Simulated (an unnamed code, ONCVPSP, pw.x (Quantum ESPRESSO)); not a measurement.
## What a changed setting does to a pw.x run (bcc Tc)

Potential: optimised norm-conserving Vanderbilt (ONCV), ONCVPSP 4.0.1, PBE; core [Ar] 3d10, reference 4s2 4p6 4d5 5s2; waves: 4s+5s: rc 1.45 bohr, ncon 4, nbas 7, qcut 9.7 1/bohr, 2 projectors; 4p: rc 1.65 bohr, ncon 4, nbas 7, qcut 7.2 1/bohr, 2 projectors, debl 3.2 Ha; 4d: rc 1.95 bohr, ncon 4, nbas 8, qcut 9 1/bohr, 1 projector; f scattering state at 0.46 Ha: rc 1.90 bohr, ncon 4, nbas 7, qcut 6 1/bohr, 1 projector; local part: polynomial inside 0.90 bohr (lpopt 5, dvloc0 1 Ha); core correction: Teter function fitted to the true core (icmod 2), fcfact 0.3.

The reference run (k-mesh 15³, cutoffs 85/340 Ry, Fermi–Dirac 0.01 Ry, mixing_beta 0.4, conv_thr 1e-9, no spin) gives 0.38 GPa at 14.631 Å³/atom, where all-electron LAPW gives 0.42 GPa. This run, with its own iteration cap, changes degauss to 1e-05, a wrong or extreme entry chosen on purpose.

```
&control
  calculation='scf', prefix='x', pseudo_dir='./', outdir='./tmp', tstress=.true., disk_io='none'
/
&system
  ibrav=0, nat=1, ntyp=1, ecutwfc=85, ecutrho=340, nbnd=15,
  occupations='smearing', smearing='fd', degauss=1e-05
/
&electrons
  conv_thr=1e-09, mixing_beta=0.4, electron_maxstep=70
/
ATOMIC_SPECIES
Tc 1.0 Tc.UPF
CELL_PARAMETERS angstrom
  -1.54077068 1.54077068 1.54077068
  1.54077068 -1.54077068 1.54077068
  1.54077068 1.54077068 -1.54077068
ATOMIC_POSITIONS crystal
Tc 0.0000 0.0000 0.0000
K_POINTS automatic
15 15 15 0 0 0
```

```bash
pw.x < Tc.scf.in > Tc.scf.out
```

How does the run end?

It converges in 7 iterations; the free energy moves by +48.0 meV/atom and the pressure by -0.63 GPa. With next to no smearing the run approaches the zero-width result on this mesh, which converges more slowly with k-points.

```
Message from routine setup:
     using ibrav=0 with symmetry is DISCOURAGED, use correct ibrav instead
     lattice parameter (alat)  =       5.0431  a.u.
     unit-cell volume          =      98.7349 (a.u.)^3
     number of electrons       =        15.00
     number of Kohn-Sham states=           15
     kinetic-energy cutoff     =      85.0000  Ry
     charge density cutoff     =     340.0000  Ry
     scf convergence threshold =      1.0E-09
     Exchange-correlation= PBE
     number of k points=   120  Fermi-Dirac smearing, width (Ry)=  0.0000
     iteration #  1     ecut=    85.00 Ry     beta= 0.40
     total energy              =    -180.09057317 Ry
     estimated scf accuracy    <       0.03655327 Ry
     iteration #  2     ecut=    85.00 Ry     beta= 0.40
     total energy              =    -180.09472840 Ry
     estimated scf accuracy    <       0.00235946 Ry
     iteration #  3     ecut=    85.00 Ry     beta= 0.40
     total energy              =    -180.09492995 Ry
     estimated scf accuracy    <       0.00041058 Ry
     iteration #  4     ecut=    85.00 Ry     beta= 0.40
     total energy              =    -180.09493957 Ry
     estimated scf accuracy    <       0.00000382 Ry
     iteration #  5     ecut=    85.00 Ry     beta= 0.40
     total energy              =    -180.09494060 Ry
     estimated scf accuracy    <       0.00000013 Ry
     iteration #  6     ecut=    85.00 Ry     beta= 0.40
     total energy              =    -180.09494063 Ry
     estimated scf accuracy    <       0.00000002 Ry
     iteration #  7     ecut=    85.00 Ry     beta= 0.40
     the Fermi energy is    22.5782 ev
!    total energy              =    -180.09494063 Ry
     estimated scf accuracy    <          1.8E-10 Ry
     smearing contrib. (-TS)   =      -0.00000010 Ry
     The total energy is F=E-TS. E is the sum of the following terms:
     one-electron contribution =     -24.71960804 Ry
     hartree contribution      =      22.86945817 Ry
     xc contribution           =     -37.63176105 Ry
     ewald contribution        =    -140.61302961 Ry
     convergence has been achieved in   7 iterations
          total   stress  (Ry/bohr**3)                   (kbar)     P=       -2.48
     Message from routine punch:
     Nothing written, as per user request (disk_io='none')
```

The run took about 12 s on one core of a shared host (AMD EPYC 9R45 96-Core Processor, 96 threads, 376 GiB, load 45).

Quantum ESPRESSO was version 7.5.
